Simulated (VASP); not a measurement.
A run of VASP 6.6.1 is set up as follows.

File INCAR:

```
SYSTEM = Te2Pt
  ALGO = Fast
  EDIFF = 1E-4
  EDIFFG = -0.08
  ENCUT = 520
  GGA = PE
  IBRION = 2
  ISIF = 3
  ISMEAR = 0
  LASPH = .True.
  LCHARG = .False.
  LREAL = .False.
  LWAVE = .False.
  NELM = 60
  NSW = 24
  PREC = Normal
  SIGMA = 0.15
```

File KPOINTS:

```
k-points
0
Gamma
  6 6 4
  0 0 0
```

The input POSCAR:

```
Te2Pt
1.0
    4.3893202700      0.0000000000      0.0000000000
   -2.1946601400      3.8012628600      0.0000000000
    0.0000000000      0.0000000000      5.9099444200
Te Pt
2 1
Direct
    0.3333333300      0.6666666700      0.0000000000
    0.6666666700      0.3333333300      0.0000000000
    0.0000000000      0.0000000000      0.0000000000
```

Potentials or basis: VASP PAW PBE potentials, release 64 (Te, Pt).

Command:

```sh
$ cat potpaw_PBE.64/Te/POTCAR potpaw_PBE.64/Pt/POTCAR > POTCAR
$ mpirun -np 1 vasp_std > vasp.out
```

What does it give for the relaxed volume?

43.51 Å³/atom.

Estimate the relaxed cell.

a = 5.048 Å, b = 5.048 Å, c = 5.916 Å, α = 90.00°, β = 90.00°, γ = 120.00°.

Stress tensor (GPa, compression positive):
```
 0.02  0.00  0.00
 0.00  0.02  0.00
 0.00  0.00 -0.10
```

Caveat: the volume moved by over 15 % at a fixed basis, so the end points are rough. Spin-orbit coupling is left out, which matters for the levels of Pt, Te.

The PBE cell relaxation behind this (3 atoms in its input) took 71 s of wall time on one MPI rank of AMD EPYC 9R45 (Zen 5). The host was shared with other jobs.
